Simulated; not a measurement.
Three rocksalt compounds, relaxed with r2SCAN in a PAW code. (Simulation; spin polarisation is off.)

```csv
compound,a (Å)
PbS,5.974
PbTe,6.536
LaAs,6.204
```

(1) What is the misfit strain of a coherent PbS film on LaAs?

(2) By Vegard's law, which share x of PbTe in (PbS)₁₋ₓ(PbTe)ₓ matches the substrate?

Answers

(1) ε∥ = (a_sub − a_film)/a_film = (6.204 − 5.974)/5.974 = +3.85 %: the film is in tension in the plane. At this size it stays coherent for a few layers at most.

(2) (1 − x) × 5.974 + x × 6.536 = 6.204 gives x = (6.204 − 5.974)/(6.536 − 5.974) = 0.409.

Cost: 14 timed runs behind this (inputs of 2 atoms) needed 0.5 to 22 s of wall time each (median 3.3 s), on 2 to 4 threads of various Arm Neoverse and Intel Xeon processors. The hosts were shared, and the program was a development build.
